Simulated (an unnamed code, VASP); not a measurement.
# One calculation of Si5H3C, two programs

File INCAR:

```
SYSTEM = Si5H3C
ALGO = Fast ; DIPOL = 0.5 0.5 0.500
EDIFF = 1E-7 ; ENCUT = 520
GGA = PE ; IDIPOL = 3
ISIF = 2 ; ISMEAR = 0
LASPH = .TRUE. ; LCHARG = .TRUE.
LDIPOL = .TRUE. ; LELF = .TRUE.
LREAL = Auto ; LVACPOTAV = .TRUE.
LVHAR = .TRUE. ; LWAVE = .FALSE.
NBANDS = 42 ; NELM = 100
PREC = Accurate ; SIGMA = 0.03
```

Contents of KPOINTS:

```
k-points
0
G
  12 12 1
  0 0 0
```

The input POSCAR:

```
Si5H3C
1.0
    3.8678263114     -0.0000000290      0.0000000000
   -1.9339131306      3.3496358576      0.0000000000
    0.0000000000      0.0000000000     31.9417460230
Si C H
10 2 6
Direct
    0.0000000000      0.0000000000      0.2900102349
    0.6666666667      0.3333333333      0.3148404149
    0.6666666667      0.3333333333      0.3888510102
    0.3333333333      0.6666666667      0.4135388627
    0.3333333333      0.6666666667      0.4876514743
    0.0000000000      0.0000000000      0.5123488980
    0.0000000000      0.0000000000      0.5864615367
    0.6666666667      0.3333333333      0.6111493689
    0.6666666667      0.3333333333      0.6851600180
    0.3333333333      0.6666666667      0.7099901405
    0.3333333333      0.6666666667      0.7700192467
    0.0000000000      0.0000000000      0.2299810548
    0.6186578100      0.7141850682      0.7823119730
    0.2858149318      0.9044727418      0.7823119730
    0.0955272582      0.3813421900      0.7823119730
   -0.2853262758     -0.0475231500      0.2176883227
    0.0475231500     -0.2378031258      0.2176883227
    0.2378031258      0.2853262758      0.2176883227
```

Input for the unnamed code:

```yaml
crystal:
  lattice:
    - [3.8678263114, -2.9e-08, 0.0]
    - [-1.9339131306, 3.3496358576, 0.0]
    - [0.0, 0.0, 31.941746023]
  atoms:
    - { symbol: Si, position: [0.0, 0.0, 0.2900102349] }
    - { symbol: Si, position: [0.6666666667, 0.3333333333, 0.3148404149] }
    - { symbol: Si, position: [0.6666666667, 0.3333333333, 0.3888510102] }
    - { symbol: Si, position: [0.3333333333, 0.6666666667, 0.4135388627] }
    - { symbol: Si, position: [0.3333333333, 0.6666666667, 0.4876514743] }
    - { symbol: Si, position: [0.0, 0.0, 0.512348898] }
    - { symbol: Si, position: [0.0, 0.0, 0.5864615367] }
    - { symbol: Si, position: [0.6666666667, 0.3333333333, 0.6111493689] }
    - { symbol: Si, position: [0.6666666667, 0.3333333333, 0.685160018] }
    - { symbol: Si, position: [0.3333333333, 0.6666666667, 0.7099901405] }
    - { symbol: C, position: [0.3333333333, 0.6666666667, 0.7700192467] }
    - { symbol: H, position: [0.61865781, 0.7141850682, 0.782311973] }
    - { symbol: H, position: [0.2858149318, 0.9044727418, 0.782311973] }
    - { symbol: H, position: [0.0955272582, 0.38134219, 0.782311973] }
    - { symbol: C, position: [0.0, 0.0, 0.2299810548] }
    - { symbol: H, position: [-0.2853262758, -0.04752315, 0.2176883227] }
    - { symbol: H, position: [0.04752315, -0.2378031258, 0.2176883227] }
    - { symbol: H, position: [0.2378031258, 0.2853262758, 0.2176883227] }
basis:
  ecutwfc: 420
kpoints:
  mp_grid: { grid: [12, 12, 1] }
hamiltonian:
  xc: pbe
scf:
  occupations: { method: gaussian, width: 0.03 }
  n_extra_bands: 12
  max_iter: 160
output:
  forces: true
  eigenvalues: true
  write_density: true
  write_potential: true
  elf: true
  volumetric_format: npy
efield:
  axis: 3
  dipole_correction: true
```

Alike in both runs: task single point; functional PBE; k mesh 12 × 12 × 1; occupations gaussian, width 0.03 eV; no spin polarisation.

```csv
,VASP,unnamed code
version,VASP 6.6.1,unnamed code
potentials or method,"VASP PAW PBE potentials, release 64 (Si, C, H)","scalar-relativistic, plane waves, PAW"
plane-wave cutoff (eV),520,420
valence electrons in the cell,54,54
```

The unnamed code gave:

```
gap on the k mesh at the Fermi level (eV) : 0.89
least direct gap on the mesh (eV)         : 1.54
rms of the force components (eV/Å)        : 0.000
```

Q: Estimate VASP's values.

A: gap on the k mesh at the Fermi level (eV): 0.90; least direct gap on the mesh (eV): 1.54; rms of the force components (eV/Å): 0.009.

The unnamed code warned: «xc_potential_rough_in_thin_density».

Time and hardware:

- unnamed code: 65 s of wall time on 2 threads of an Arm Neoverse N1, started by `dft run input.yaml --threads 2 --pin off --max-ram 5120MiB --backend cpu --events-out ev --progress --plain --runs-dir out`.

Each time is that of a single run on a shared host, so it is rough. A run may also have computed things that aren't shown. The unnamed code was a development build.
